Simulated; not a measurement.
Computed with DFT PBE, scalar-relativistic, plane waves, PAW. All cells share a 420 eV cutoff and Γ-centred k meshes spaced at most about 0.3 Å⁻¹ (2π included). No spin polarisation.

All energies are static (0 K, no zero-point motion).

Compare these two cells of BaHfH6, each relaxed at this level.

1.

```cif
data_structure
_symmetry_space_group_name_H-M 'Amm2'
_symmetry_Int_Tables_number 38
_cell_length_a 3.3873
_cell_length_b 7.2316
_cell_length_c 7.9267
_cell_angle_alpha 90.000
_cell_angle_beta 90.000
_cell_angle_gamma 90.000
_cell_volume 194.17
loop_
_atom_site_label
_atom_site_type_symbol
_atom_site_symmetry_multiplicity
_atom_site_Wyckoff_symbol
_atom_site_fract_x
_atom_site_fract_y
_atom_site_fract_z
_atom_site_occupancy
Ba1 Ba 2 b 0.50000 0.50000 0.05365 1
Hf1 Hf 2 a 0.00000 0.50000 0.49743 1
H1 H 4 e 0.50000 0.85530 0.91226 1
H2 H 2 b 0.50000 0.50000 0.65710 1
H3 H 4 d 0.00000 0.76259 0.10240 1
H4 H 2 a 0.00000 0.50000 0.26254 1
```

2.

```cif
data_structure
_symmetry_space_group_name_H-M 'R-3m:H'
_symmetry_Int_Tables_number 166
_cell_length_a 7.2517
_cell_length_b 7.2517
_cell_length_c 7.3852
_cell_angle_alpha 90.000
_cell_angle_beta 90.000
_cell_angle_gamma 120.000
_cell_volume 336.33
loop_
_atom_site_label
_atom_site_type_symbol
_atom_site_symmetry_multiplicity
_atom_site_Wyckoff_symbol
_atom_site_fract_x
_atom_site_fract_y
_atom_site_fract_z
_atom_site_occupancy
Ba1 Ba 3 b 0.00000 0.00000 0.50000 1
Hf1 Hf 3 a 0.00000 0.00000 0.00000 1
H1 H 18 h 0.21574 0.78426 0.49287 1
```

Task: Which would you expect to be lower, and how large is the difference?

Result: Cell 1 is lower, by 233 meV/atom. Cell 1 has space group Amm2 (No. 38), 12.1 Å³/atom and a gap of 2.41 eV on its mesh; cell 2 has space group R-3m (No. 166), 14.0 Å³/atom and a gap of 1.15 eV. Counting H atoms around Ba and Hf (those within 1.25 times the shortest such distance or 1.15 times the sum of covalent radii; a plus sign parts nearer from farther groups), cell 1 has Ba 8, Hf 3+6 and cell 2 has Ba 12, Hf 6. The denser one is the lower, and pressure would at first widen the difference. In cell 1, around Ba lie 2 H at 2.37 Å, 4 H at 2.57 Å, 2 H at 2.80 Å, 3 H at 3.03–3.14 Å, 2 Ba at 3.39 Å, 2 H at 3.71 Å and 6 Hf at 3.90–4.02 Å; Hf has 3 H at 1.86–1.91 Å, 6 H at 2.10–2.11 Å, 2 Hf at 3.39 Å, 2 H at 3.66 Å, 6 H at 3.87–3.89 Å and 6 Ba at 3.90–4.02 Å; H on a site of symmetry m has 6 H at 2.09–2.36 Å and 2 Hf at 2.10 Å; 3 more sites not described. In cell 2, Ba has 12 H at 2.71–2.83 Å and 2 Hf at 3.69 Å; Hf has 6 H at 1.96 Å and 2 Ba at 3.69 Å; H has 1 Hf at 1.96 Å, 5 H at 2.56–2.71 Å and 2 Ba at 2.71–2.83 Å. Origin: cell 1, invented, then shaken at random and relaxed again; cell 2, invented. Shaken at random and relaxed again, cell 2 falls into cell 1, 233 meV/atom lower, so it is a saddle point or a shallow minimum.

Spin–orbit coupling, which can matter for Hf, is left out. Kohn–Sham gaps at this level usually fall short of measured ones. With hydrogen, zero-point motion can shift such differences by 10 meV/atom or more. Cells without such a test can be saddle points.
